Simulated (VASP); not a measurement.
**VASP 6.6.1, PBE single-point calculation, YN (strained rocksalt)**

INCAR

```
LASPH = .TRUE.
SIGMA = 0.02
ISIF = 2
PREC = Accurate
LREAL = .FALSE.
LCHARG = .FALSE.
GGA = PE
NSW = 0
IBRION = -1
ISMEAR = -1
EDIFF = 1E-7
ENCUT = 520
LWAVE = .FALSE.
NELM = 120
NBANDS = 15
```

KPOINTS

```
KPOINTS created by Atomic Simulation Environment
0
Gamma
10 10 10
0 0 0
```

KPOINTS_OPT

```
special points
7
Reciprocal
0.0000000000 0.0000000000 0.0000000000 1
0.5000000000 0.0000000000 0.5000000000 1
0.6250000000 0.2500000000 0.6250000000 1
0.3750000000 0.3750000000 0.7500000000 1
0.5000000000 0.5000000000 0.5000000000 1
0.5000000000 0.2500000000 0.7500000000 1
0.0000000000 0.5000000000 0.5000000000 1
```

POSCAR

```
Y  N
 1.0000000000000000
     0.0482133326000000    2.4473005124000000    2.4473005124000000
     2.4473005124000000    0.0482133326000000    2.4473005124000000
     2.4473005124000000    2.4473005124000000    0.0482133326000000
 Y   N
   1   1
Cartesian
  0.0000000000000000  0.0000000000000000  0.0000000000000000
  2.4714071786999994  2.4714071786999994  2.4714071786999994
```

VASP ran with the recommended PBE PAW datasets (16 valence electrons in the cell).

Command

```
mpirun -np 1 vasp_std
```

OSZICAR

```
N       E                     dE             d eps       ncg     rms          rms(c)
DAV:   1     0.526644215316E+02    0.52664E+02   -0.84218E+03  3480   0.108E+03
DAV:   2    -0.190314892378E+02   -0.71696E+02   -0.65286E+02  4744   0.231E+02
DAV:   3    -0.218408939652E+02   -0.28094E+01   -0.27960E+01  4319   0.393E+01
DAV:   4    -0.218844895243E+02   -0.43596E-01   -0.43582E-01  4296   0.479E+00
DAV:   5    -0.218851463812E+02   -0.65686E-03   -0.65685E-03  4252   0.494E-01    0.327E+01
DAV:   6    -0.184380124017E+02    0.34471E+01   -0.86977E+00  3858   0.249E+01    0.345E+01
DAV:   7    -0.182201389199E+02    0.21787E+00   -0.53903E-01  4441   0.649E+00    0.247E+01
DAV:   8    -0.182177504783E+02    0.23884E-02   -0.23347E-01  5375   0.433E+00    0.986E+00
DAV:   9    -0.181947245547E+02    0.23026E-01   -0.35023E-02  4889   0.194E+00    0.168E+00
DAV:  10    -0.181951532889E+02   -0.42873E-03   -0.40267E-03  3916   0.563E-01    0.393E-01
DAV:  11    -0.181951626499E+02   -0.93610E-05   -0.22299E-04  4433   0.130E-01    0.272E-01
DAV:  12    -0.181951561223E+02    0.65276E-05   -0.15330E-05  4524   0.334E-02    0.796E-02
DAV:  13    -0.181951572594E+02   -0.11371E-05   -0.14769E-06  3622   0.120E-02    0.506E-03
DAV:  14    -0.181951573600E+02   -0.10058E-06   -0.14420E-07  3965   0.326E-03    0.124E-03
DAV:  15    -0.181951573067E+02    0.53347E-07   -0.14175E-08  1915   0.102E-03
   1 F= -.18195157E+02 E0= -.18195127E+02  d E =-.613581E-04
       N       E                     dE             ncg
DAV:   1     0.192585550134E+04   -0.46113E+04      210
DAV:   2     0.146613491487E+04   -0.45972E+03      259
DAV:   3     0.145031390516E+04   -0.15821E+02      296
DAV:   4     0.145010660938E+04   -0.20730E+00      224
DAV:   5     0.145010459109E+04   -0.20183E-02      252
DAV:   6     0.145010456834E+04   -0.22749E-04      252
DAV:   7     0.145010456802E+04   -0.32141E-06      266
DAV:   8     0.145010456802E+04   -0.38531E-08      175
```

From OUTCAR

```
k-points           NKPTS =    116   k-points in BZ     NKDIM =    116   number of bands    NBANDS=     15

   NELECT =      16.0000    total number of electrons

   dimension x,y,z NGX =    28 NGY =   28 NGZ =   28
   dimension x,y,z NGXF=    56 NGYF=   56 NGZF=   56

  energy-cutoff  :      520.00
  volume of cell :       28.45
      direct lattice vectors                 reciprocal lattice vectors
     0.048213333  2.447300512  2.447300512    -0.210445505  0.206379698  0.206379698
     2.447300512  0.048213333  2.447300512     0.206379698 -0.210445505  0.206379698
     2.447300512  2.447300512  0.048213333     0.206379698  0.206379698 -0.210445505

 k-points in reciprocal lattice and weights: KPOINTS created by Atomic Simulation Env
   0.00000000  0.00000000  0.00000000       0.001
   0.10000000 -0.00000000 -0.00000000       0.006
   0.20000000 -0.00000000 -0.00000000       0.006
   0.30000000  0.00000000 -0.00000000       0.006
   0.40000000  0.00000000  0.00000000       0.006
   0.50000000 -0.00000000  0.00000000       0.003
   0.10000000  0.10000000 -0.00000000       0.006
   0.20000000  0.10000000 -0.00000000       0.012
   ...

 E-fermi :   4.4032

 k-point     1 :       0.0000    0.0000    0.0000
  band No.  band energies     occupation
      1     -36.4091      2.00000
      2     -16.0417      2.00000
      3     -16.0202      2.00000
      4     -16.0202      2.00000
      5      -8.6667      2.00000
      6       4.2313      1.99963
      7       4.3625      1.76884
      8       4.3625      1.76884
      9       7.2131      0.00000
     10       7.6122      0.00000
     11       7.6122      0.00000
     12       8.7514      0.00000
     13       9.5540      0.00000
     14       9.5540      0.00000
     15      15.2417      0.00000

 k-point     2 :       0.1000   -0.0000   -0.0000
  band No.  band energies     occupation
      1     -36.3959      2.00000
      2     -16.1625      2.00000
      3     -16.0470      2.00000
      4     -16.0310      2.00000
      5      -8.4780      2.00000
      6       3.7161      2.00000
      7       3.8824      2.00000
      8       4.0173      2.00000
      9       7.4480      0.00000
     10       7.6878      0.00000
     11       7.8624      0.00000
     12       9.3383      0.00000
     13      10.0824      0.00000
     14      10.0851      0.00000
     15      15.9399      0.00000

 k-point     3 :       0.2000   -0.0000   -0.0000
  band No.  band energies     occupation
      1     -36.3612      2.00000
      2     -16.5037      2.00000
      3     -16.0670      2.00000
      4     -16.0590      2.00000
      5      -8.0005      2.00000
      6       2.4921      2.00000
      7       3.1389      2.00000
      8       3.3162      2.00000
      9       7.8055      0.00000
     10       8.2163      0.00000
     11       8.5487      0.00000
     12      10.5637      0.00000
     13      11.3334      0.00000
     14      11.3510      0.00000
     15      17.5868      0.00000

 k-point     4 :       0.3000    0.0000   -0.0000
  band No.  band energies     occupation
      1     -36.3179      2.00000
      2     -16.8863      2.00000
      3     -16.0933      2.00000
      4     -16.0912      2.00000
      5      -7.4277      2.00000
      6       1.3095      2.00000
      7       2.4523      2.00000
      8       2.6599      2.00000
      9       8.3676      0.00000
     10       9.1923      0.00000
     11       9.5490      0.00000
     12      11.6403      0.00000
     13      12.8103      0.00000
     14      12.8458      0.00000
     15      18.6734      0.00000

 k-point     5 :       0.4000    0.0000    0.0000
  band No.  band energies     occupation
      1     -36.2825      2.00000
      2     -17.1713      2.00000
      3     -16.1207      2.00000
      4     -16.1104      2.00000
      5      -6.9623      2.00000
      6       0.4692      2.00000
      7       1.9965      2.00000
      8       2.2231      2.00000
      9       9.2934      0.00000
     10      10.2314      0.00000
     11      10.5907      0.00000
     12      11.8009      0.00000
     13      14.1344      0.00000
     14      14.1813      0.00000
     15      18.5460      0.00000

 k-point     6 :       0.5000   -0.0000    0.0000
  band No.  band energies     occupation
      1     -36.2689      2.00000
      2     -17.2754      2.00000
      3     -16.1311      2.00000
      4     -16.1178      2.00000
      5      -6.7804      2.00000
      6       0.1615      2.00000
      7       1.8386      2.00000
      8       2.0716      2.00000
      9      10.0357      0.00000
     10      10.8478      0.00000
     11      11.0878      0.00000
     12      11.2148      0.00000
     13      14.7873      0.00000
     14      14.8439      0.00000
     15      17.9578      0.00000

 k-point     7 :       0.1000    0.1000   -0.0000
  band No.  band energies     occupation
      1     -36.3921      2.00000
      2     -16.1624      2.00000
      3     -16.0700      2.00000
      4     -16.0538      2.00000
      5      -8.4315      2.00000
      6       3.2199      2.00000
      7       4.0780      2.00000
      8       4.1724      1.99998
      9       7.0060      0.00000
     10       8.0038      0.00000
     11       8.2277      0.00000
     12       9.1284      0.00000
     13       9.6946      0.00000
     14      10.9018      0.00000
     15      16.1212      0.00000

 k-point     8 :       0.2000    0.1000   -0.0000
  band No.  band energies     occupation
      1     -36.3652      2.00000
      2     -16.4055      2.00000
      3     -16.1074      2.00000
      4     -16.0748      2.00000
      5      -8.0947      2.00000
      6       2.3782      2.00000
      7       3.5897      2.00000
      8       3.6927      2.00000
      9       6.9287      0.00000
     10       8.6856      0.00000
     11       8.8156      0.00000
     12       9.8566      0.00000
     13      10.3468      0.00000
     14      12.2057      0.00000
     15      17.4287      0.00000

 k-point     9 :       0.3000    0.1000    0.0000
  band No.  band energies     occupation
      1     -36.3250      2.00000
      2     -16.7531      2.00000
      3     -16.1395      2.00000
      4     -16.1087      2.00000
      5      -7.6171      2.00000
      6       1.5495      2.00000
      7       2.7770      2.00000
      8       3.0352      2.00000
      9       7.3762      0.00000
     10       9.4445      0.00000
     11       9.7335      0.00000
     12      11.0399      0.00000
     13      11.6508      0.00000
     14      13.4607      0.00000
     15      18.7620      0.00000

 k-point    10 :       0.4000    0.1000    0.0000
  band No.  band energies     occupation
      1     -36.2868      2.00000
      2     -17.0549      2.00000
      3     -16.1598      2.00000
      4     -16.1491      2.00000
      5      -7.1774      2.00000
      6       0.8383      2.00000
      7       2.2270      2.00000
      8       2.4656      2.00000
      9       8.2640      0.00000
     10      10.1757      0.00000
     11      10.7268      0.00000
     12      11.8984      0.00000
     13      13.1342      0.00000
     14      14.3650      0.00000
     15      18.3758      0.00000

 k-point    11 :       0.5000    0.1000   -0.0000
  band No.  band energies     occupation
      1     -36.2654      2.00000
      2     -17.2142      2.00000
      3     -16.1947      2.00000
      4     -16.1468      2.00000
      5      -6.9276      2.00000
      6       0.4266      2.00000
      7       1.9922      2.00000
      8       2.1756      2.00000
      9       9.4743      0.00000
     10      10.1978      0.00000
     11      11.0211      0.00000
     12      12.2889      0.00000
     13      14.4379      0.00000
     14      14.7900      0.00000
     15      17.8786      0.00000

 k-point    12 :      -0.4000    0.1000    0.0000
  band No.  band energies     occupation
      1     -36.2692      2.00000
      2     -17.1868      2.00000
      3     -16.2117      2.00000
      4     -16.1210      2.00000
      5      -6.9623      2.00000
      6       0.4712      2.00000
      7       1.9553      2.00000
      8       2.2978      2.00000
      9       9.3047      0.00000
     10      10.3143      0.00000
     11      10.6422      0.00000
     12      12.2788      0.00000
     13      14.1502      0.00000
     14      14.7793      0.00000
     15      18.0726      0.00000

 k-point    13 :      -0.3000    0.1000   -0.0000
  band No.  band energies     occupation
      1     -36.2969      2.00000
      2     -16.9816      2.00000
      3     -16.1992      2.00000
      4     -16.0851      2.00000
      5      -7.2725      2.00000
      6       0.9891      2.00000
      7       2.1760      2.00000
      8       2.7279      2.00000
      9       8.3825      0.00000
     10       9.2788      0.00000
     11      10.7088      0.00000
     12      11.4777      0.00000
     13      13.0770      0.00000
     14      14.0016      0.00000
     15      18.7188      0.00000

 ...

  Total        1.0889554      1.0889554      1.0889554     -0.4646237     -0.4646237     -0.4646237
  in kB       61.3273652     61.3273652     61.3273652    -26.1664941    -26.1664941    -26.1664941
  external PRESSURE =      61.3273652 kB  Pullay stress =       0.0000000 kB

 POSITION                                       TOTAL-FORCE (eV/Angst)
 -----------------------------------------------------------------------------------
      0.00000      0.00000      0.00000         0.000000     -0.000000     -0.000000
      2.47141      2.47141      2.47141        -0.000000      0.000000      0.000000
 -----------------------------------------------------------------------------------
    total drift:                                0.000000      0.000000      0.000000

  FREE ENERGIE OF THE ION-ELECTRON SYSTEM (eV)
  ---------------------------------------------------
  free  energy   TOTEN  =       -18.1951573067 eV

  energy  without entropy=      -18.1950959486  energy(sigma->0) =      -18.19512663
```

```json
{"gap between bands v and c": "0.09 eV", "least direct gap": "0.45 eV", "pressure": "6.1 GPa"}
```

Band v is the last that the valence electrons fill when counted band by band, and c is the next.

The run took about 70 s on one core of a shared host (Intel Xeon Platinum 8488C) and held 0.22 GiB at most.
